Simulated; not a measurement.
The cell is a computed one, relaxed with DFT PBE, scalar-relativistic, plane waves, PAW, from a structure search; it needn't be the ground state.

```cif
data_structure
_symmetry_space_group_name_H-M 'P6_3/mmc'
_symmetry_Int_Tables_number 194
_cell_length_a 4.9547
_cell_length_b 4.9547
_cell_length_c 6.2217
_cell_angle_alpha 90.000
_cell_angle_beta 90.000
_cell_angle_gamma 120.000
_cell_volume 132.27
loop_
_atom_site_label
_atom_site_type_symbol
_atom_site_symmetry_multiplicity
_atom_site_Wyckoff_symbol
_atom_site_fract_x
_atom_site_fract_y
_atom_site_fract_z
_atom_site_occupancy
Na1 Na 2 c 0.66667 0.33333 0.75000 1
Te1 Te 2 a 0.00000 0.00000 0.00000 1
```

Kinematic powder pattern with Cu Kα radiation (1.5418 Å), neutral-atom form factors and the Lorentz–polarisation factor, no thermal motion; peaks from 8° to 90° over 1 % of the strongest.

Task: List the peaks.

Result: The strongest line lies at 20.70°.

| 2θ (°) | d (Å) | I (%) |
| --- | --- | --- |
| 20.70 | 4.291 | 100 |
| 25.21 | 3.532 | 4.6 |
| 28.70 | 3.111 | 12 |
| 35.65 | 2.519 | 74 |
| 36.26 | 2.477 | 42 |
| 42.12 | 2.145 | 16 |
| 46.88 | 1.938 | 18 |
| 51.76 | 1.766 | 25 |
| 56.76 | 1.622 | 13 |
| 59.42 | 1.555 | 3.2 |
| 63.63 | 1.462 | 9.2 |
| 64.83 | 1.438 | 25 |
| 65.23 | 1.430 | 7.2 |
| 71.64 | 1.317 | 11 |
| 72.77 | 1.300 | 5.1 |
| 75.50 | 1.259 | 5.6 |
| 76.98 | 1.239 | 4.4 |
| 80.75 | 1.190 | 4.7 |
| 84.12 | 1.151 | 3.5 |
| 86.75 | 1.123 | 8.1 |
| 87.83 | 1.111 | 11 |

Timing: one of the runs behind this, the PBE cell relaxation (12 atoms in its input), took 8.5 min of wall time on one thread of Arm Neoverse V2, with a peak memory of 0.99 GiB. The command was `dft run input.yaml --threads 1 --pin off --max-ram 2560MiB --backend cpu --events-out ev --progress --plain --runs-dir out`. The host was shared with other jobs. The program was a development build.
